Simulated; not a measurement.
Theory: DFT PBE, scalar-relativistic, plane waves, PAW. Settings: cutoff 420 eV, Γ-centred meshes spaced at most about 0.3 Å⁻¹, and about 0.25 Å⁻¹ or finer for metals (2π included), Gaussian smearing. No spin polarisation in the final relaxations.

All energies are static (0 K, no zero-point motion).

Compare these two cells of CsLi3P2, each relaxed at this level.

A.

Space group P6/mmm (No. 191). a = 6.937 Å, b = 6.937 Å, c = 3.181 Å, α = 90.00°, β = 90.00°, γ = 120.00°
```tsv
atom	site	symmetry	x	y	z
Cs	1a	6/mmm	0.0000	0.0000	0.0000
Li	3g	mmm	0.5000	0.0000	0.5000
P	2c	-6m2	0.3333	0.6667	0.0000
```

B.

Space group P-3m1 (No. 164). a = 4.309 Å, b = 4.309 Å, c = 8.265 Å, α = 90.00°, β = 90.00°, γ = 120.00°
```tsv
atom	site	symmetry	x	y	z
Cs	1a	-3m.	0.0000	0.0000	0.0000
Li	2d	3m.	0.3333	0.6667	0.6348
Li	1b	-3m.	0.0000	0.0000	0.5000
P	2d	3m.	0.3333	0.6667	0.3316
```

Task: Which would you expect to be lower, and how large is the difference?

Result: B is lower, by 32 meV/atom. A has space group P6/mmm (No. 191), 22.1 Å³/atom and no gap on its mesh; B has space group P-3m1 (No. 164), 22.1 Å³/atom and no gap. Counting P atoms around Cs and Li (those within 1.25 times the shortest such distance or 1.15 times the sum of covalent radii, 1.27 where that leaves under three; the shortest distance is added where it exceeds 1.18 times the sum of covalent radii; a slash parts the counts of unlike sites), A has Cs 6, Li 4 and B has Cs 6, Li 4/6 from 2.9 Å. In A, around Cs lie 2 Cs at 3.18 Å, 12 Li at 3.82 Å and 6 P at 4.01 Å; Li has 4 P at 2.56 Å, 2 Li at 3.18 Å, 4 Li at 3.47 Å and 4 Cs at 3.82 Å; P is surrounded by 6 Li at 2.56 Å and 2 P at 3.18 Å. In B, Cs has 6 P at 3.70 Å, 8 Li at 3.91–4.13 Å and 6 Cs at 4.31 Å; around Li on a site of symmetry 3m lie 4 P at 2.50–2.51 Å, 3 Li at 2.73 Å, 3 Li at 3.34 Å and 3 Cs at 3.91 Å; P is surrounded by 4 Li at 2.50–2.51 Å, 3 Li at 2.85 Å and 3 Cs at 3.70 Å; 1 more site not described. Both come from invented guesses.

Cells relaxed within their symmetry can be saddle points.

Of two of the runs behind this (PBE cell relaxation; inputs of 6 atoms), the shorter took 28 s of wall time and the longer 43 s, on one thread of AMD EPYC 7B13 (Zen 3). Launch command: `dft run input.yaml --threads 1 --pin off --max-ram 2560MiB --backend cpu --events-out ev --progress --plain --runs-dir out`. The hosts were shared, and the program was a development build.
